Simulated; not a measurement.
# Structure optimisation: rhodium, beta-Sn type

All numbers below come from DFT, BLYP, plane waves (420 eV) with PAW, scalar-relativistic. The PAW files were generated under PBE, with cores re-solved for the functional.

k-point mesh 14×14×9, Fermi-Dirac smearing 0.1 eV, no spin polarisation. Cell and atoms relax.

Starting structure:

```xyz
2
Lattice="-2.3647 2.3647 1.2911 2.3647 -2.3647 1.2911 2.3647 2.3647 -1.2911" Properties=species:S:1:pos:R:3 pbc="T T T"
Rh    0.0000    0.0000    0.0000
Rh    0.0000    2.3647    0.6456
```

The pressure at the start is 31.6 GPa. By how much does the volume change?

From 14.44 to 15.66 Å³ per atom, 8.5 %. The final cell has a = 2.744 Å, b = 8.253 Å, c = 2.766 Å.

The cell has left the beta-Sn structure type; it ends in Cmcm.

How much energy does the relaxation gain?

432.7 meV per atom.

Path of the relaxation (the plane waves are chosen anew near the end, which can shift the energy a little):

| step | E − E(final) (meV/atom) | V (Å³/atom) | P (GPa) | max force (eV/Å) |
| --- | --- | --- | --- | --- |
| 0 | 432.66 | 14.439 | 31.63 | 0.001 |
| 1 | 254.99 | 16.085 | 4.34 | 0.000 |
| 2 | 247.82 | 16.390 | 0.91 | 0.000 |
| 3 | 246.55 | 16.489 | 0.00 | 0.001 |
| 4 | 246.50 | 16.488 | 0.00 | 0.001 |
| 5 | 243.16 | 16.462 | 0.10 | 0.010 |
| 6 | 218.81 | 16.366 | -0.21 | 0.050 |
| 7 | 182.12 | 16.172 | -0.26 | 0.092 |
| 8 | 161.43 | 15.981 | 0.41 | 0.099 |
| 9 | 155.77 | 15.718 | 2.53 | 0.151 |
| 10 | 151.93 | 15.967 | -0.86 | 0.047 |
| 11 | 151.30 | 15.919 | -0.17 | 0.032 |
| 12 | 150.36 | 15.887 | 0.01 | 0.049 |
| 13 | 137.35 | 15.702 | 0.77 | 0.133 |
| 14 | 94.50 | 15.438 | 0.81 | 0.020 |
| 15 | 79.87 | 15.158 | 0.75 | 0.011 |
| 16 | 74.68 | 15.323 | -0.24 | 0.001 |
| 17 | 74.13 | 15.275 | 0.14 | 0.012 |
| 18 | 74.10 | 15.280 | 0.06 | 0.001 |
| 19 | 74.10 | 15.283 | 0.01 | 0.000 |
| 20 | 74.10 | 15.284 | 0.00 | 0.000 |
| 21 | 19.95 | 15.284 | 5.50 | 0.005 |
| 22 | 3.50 | 15.482 | 2.46 | 0.026 |
| 23 | 0.28 | 15.654 | 0.10 | 0.003 |
| 24 | 0.25 | 15.660 | 0.03 | 0.000 |

The k-point mesh keeps fewer symmetry operations than the starting structure has, so the cell can leave it.

Timing: the BLYP relaxation behind this (2 atoms in its input) needed 1.9 min of wall time on 2 threads of Intel Xeon Platinum 8488C (Sapphire Rapids). The command was `dft run input.yaml --threads 2 --pin off --max-ram 5120MiB --backend cpu --events-out ev --progress --plain --runs-dir out`. The host was shared, and the program was a development build.
